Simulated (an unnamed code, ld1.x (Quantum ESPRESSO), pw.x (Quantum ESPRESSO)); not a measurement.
From atom to crystal: TM potential for W (Z = 74)

```
Element                 : tungsten (W)
Generator               : ld1.x (Quantum ESPRESSO) 7.5
Type                    : norm-conserving Troullier–Martins (Kleinman–Bylander form)
Functional              : LDA (PW92)
Relativity              : scalar-relativistic
Frozen core             : [Xe] 4f14
Valence charge          : 6
Reference configuration : 5d4 6s1.5 6p0.5
Partial waves           : 6p (bound): rc 2.65 bohr; 5d (bound): rc 1.70 bohr; 6s (bound): rc 1.95 bohr
Local potential         : the s channel
Core correction         : a·sin(br)/r model core inside 1.00 bohr
```

Crystal test: sc W in pw.x 7.5, no spin, 13³ k-points, Fermi–Dirac smearing 0.01 Ry, cutoffs 70/280 Ry. The reference is all-electron LAPW (unnamed code) with the same functional, mesh and smearing; V0 and B0 come from Birch–Murnaghan fits to the pressures at five volumes. Errors are pseudo minus all-electron; Δ is the rms difference of the E(V) curves that follow from these fits, minima aligned, over ±6 % about the mean V0. Mesh and smearing are coarse, so the numbers serve the comparison and aren't converged zero-temperature values; the lattice is a test structure that the element need not adopt.

```csv
V (Å³/atom),P all-electron (GPa),P pseudo (GPa)
16.662,10.84,15.02
17.101,3.80,7.64
17.539,-2.36,1.17
17.977,-7.76,-4.53
18.416,-12.49,-9.53
```

All-electron: a0 = 2.590 Å (V0 = 17.36 Å³/atom), B0 = 240.5 GPa.

Pseudopotential: mean pressure error (GPa): +3.55; a0 (Å): 2.602; a0 error (%): +0.50; B0 error (%): -1.1; Δ (meV/atom): 13.6. The largest radius (2.65 bohr) exceeds half the bond length (2.45 bohr), so the spheres overlap, which is one possible source of error among others.

Task: At the middle volume, how do free energy and pressure move when the wave cutoff is lowered (ecutrho kept at four times it)?

Result:

```csv
cutoff (Ry),shift of F (meV/atom),shift of P (GPa)
32,+64.0,-2.19
42,+26.9,+0.18
56,+7.3,-0.54
```

The run at the middle volume (84 k-points, 9 iterations) took about 10 s on one core of a shared host (Neoverse-V2, 64 threads, 251 GiB, load 37).
